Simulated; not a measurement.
**ZnS: the band gap up the ladder of functionals**

The task here is to estimate one member of a computed series from the others.

Program: an electronic-structure code. PAW datasets, plane waves. No spin polarisation and no zero-point or thermal motion; the cell was built from a prototype and may be hypothetical.

## The cell

The cell was relaxed beforehand with r2SCAN.

In-plane lattice: a = 3.851 Å, b = 3.851 Å, γ = 120.0°; thickness between the outer nuclei 0.00 Å. Around Zn lie 3 S at 2.22 Å; around S lie 3 Zn at 2.22 Å.

As a file:

```
CELL_PARAMETERS angstrom
3.85070 0.00000 0.00000
-1.92535 3.33480 0.00000
0.00000 0.00000 24.60000
ATOMIC_POSITIONS crystal
Zn 0.33333 0.66667 0.33332
S 0.66667 0.33333 0.33335
```
Two periodic directions, a and b.

Set-up of the first run:

The input, input.yaml:

```yaml
crystal:
  lattice:
    - [3.8506952574, 0.0, 0.0]
    - [-1.9253476287, 3.3347999152, 0.0]
    - [0.0, 0.0, 24.6]
  atoms:
    - { symbol: Zn, position: [0.3333333333, 0.6666666667, 0.3333198663] }
    - { symbol: S, position: [0.6666666667, 0.3333333333, 0.3333468003] }
  periodic: [true, true, false]
kpoints:
  mp_grid: { grid: [12, 12, 1] }
  band_path:
    path:
      - [0, 0, 0]
      - [0.5, 0, 0]
      - [0.3333333333333, 0.3333333333333, 0]
      - [0, 0, 0]
    npoints: 10
hamiltonian:
  xc: pbe
scf:
  occupations: { method: fermi_dirac, width: 0.02 }
  n_extra_bands: 4
output:
  forces: true
  stress: true
  eigenvalues: true
```

The run is started by

```bash
dft run input.yaml --threads 2 --pin off --max-ram 29491MiB --backend cpu --events-out ev --progress --plain --runs-dir out
```

Among the steps run: Band structure with PBE; r2SCAN at the same geometry; HSE06; PBE0 at the same geometry; LDA at the same geometry; Hartree-Fock at the same geometry; Single point with r2SCANh.

One of the session's tables, all rows but one given; the rest of the session is left out.

```
       level  gap (eV)
         PBE      2.65
      r2SCAN      3.21
       HSE06         ?
        PBE0      4.63
         LDA      2.47
Hartree-Fock      9.45
     r2SCANh      3.92
```

**Question.** Estimate the row for HSE06.

As computed: gap (eV): 3.93. In the column «gap (eV)» it lies between r2SCANh (3.92) and PBE0 (4.63).

Meshes: PBE 12×12×1, r2SCAN 12×12×1, HSE06 6×6×1, PBE0 6×6×1, LDA 12×12×1, Hartree-Fock 6×6×1, r2SCANh 6×6×1

In words: LDA gives the least gap, 2.47 eV, and Hartree-Fock the largest, 9.45 eV. PBE reaches 67 % of the HSE06 value, and r2SCAN 82 %. PBE0 lies 0.69 eV above HSE06, which differs from it by screening the long-range exchange.

Caveats from the session: Warnings in the runs' records: stress exchange threshold loose, stress scf threshold loose, xc potential rough in thin density.

Timing: 7 timed runs behind this (inputs of 2 atoms) took 3.9 to 45 s of wall time each (median 27 s), on 2 threads of AMD EPYC 7R13 (Zen 3), plus one NVIDIA H100 GPU for 4 of the runs. Of these: LDA single point, 3.9 s on 2 threads; PBE band structure, 5.5 s on 2 threads; r2SCAN single point, 9.7 s on 2 threads; r2SCANh single point, 27 s on one NVIDIA H100 GPU, with 2 threads; PBE0 single point, 43 s on one NVIDIA H100 GPU, with 2 threads; HSE06 single point, 45 s on one NVIDIA H100 GPU, with 2 threads. This isn't a like-for-like benchmark. The hosts were shared with other jobs. The program was a development build.
